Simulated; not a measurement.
MgBr₂, 3R-MoS2 type, relaxed with r2SCAN+rVV10: 8 runs in a PAW code, each a construction of maximally localised Wannier functions. Space group R3m (No. 160), trigonal; conventional cell a = 3.723 Å, c = 19.899 Å, 26.54 Å³ an atom. Mg is surrounded by 6 Br at 2.72 Å; Br is surrounded by 3 Mg at 2.72 Å. Simulation only: spin-unpolarised, and no claim that this is the phase found in nature.

```
CELL_PARAMETERS angstrom
1.86147 1.07472 6.63310
-1.86147 1.07472 6.63310
0.00000 -2.14944 6.63310
ATOMIC_POSITIONS crystal
Mg 0.00000 0.00000 0.00000
Br 0.41688 0.41688 0.41688
Br 0.24979 0.24979 0.24979
```

Windows count from the top of the filled bands; a dash means that no such window was set (without an outer window there is no disentanglement). Rows marked drawn have settings drawn at random (some not listed).

```
functional  SCF mesh  trial orbitals  functions   mesh  window (eV)  frozen (eV)  settings  Ω total (Å²)  Ω invariant (Å²)  largest spread (Å²)  least projectability  interpolation miss of the model's filled bands (eV, to the nearest computed level)
       PBE     6×6×6      Br s, Br p          8  6×6×6            –            –    chosen         10.11              8.53                 1.28                  0.92                                                                               0.020
       PBE     6×6×6      Br s, Br p          8  4×4×4            –            –    chosen          9.69              8.11                 1.22                  0.92                                                                               0.086
       PBE     6×6×6      Br s, Br p          8  8×8×8            –            –    chosen         10.26              8.69                 1.30                  0.92                                                                               0.005
       PBE     6×6×6            Br p          6  6×6×6            –            –    chosen         10.44             10.33                 1.75                  0.85                                                                               0.019
    r2SCAN     6×6×6      Br s, Br p          8  6×6×6            –            –    chosen          9.85              8.25                 1.25                  0.94                                                                               0.015
    r2SCAN     6×6×6            Br p          6  6×6×6            –            –    chosen         10.16             10.08                 1.70                  0.86                                                                               0.014
     HSE06     6×6×6      Br s, Br p          8  6×6×6            –            –    chosen          9.86              8.27                 1.25                  0.93                                                                                   –
       PBE     6×6×6      Br p, Br s          8  6×6×6            –            –     drawn         10.11              8.53                 1.28                  0.92                                                                               0.020
```

For Br s, Br p with PBE the spread goes 9.69 Å² (4×4×4), 10.11 Å² (6×6×6), 10.26 Å² (8×8×8): finite differences on a coarse mesh understate it.

The runs are scalar-relativistic, without spin-orbit coupling.

Time and hardware: 8 timed runs behind this (inputs of 3 atoms) needed 3.3 s to 5.8 min of wall time each (median 5 s), on 4 threads of Arm Neoverse V1. Launch command: `dft run input.yaml --threads 4 --pin off --max-ram 3686MiB --backend cpu --events-out ev --progress --plain --runs-dir out`. The hosts were shared, so the times are rough. The program was a development build.
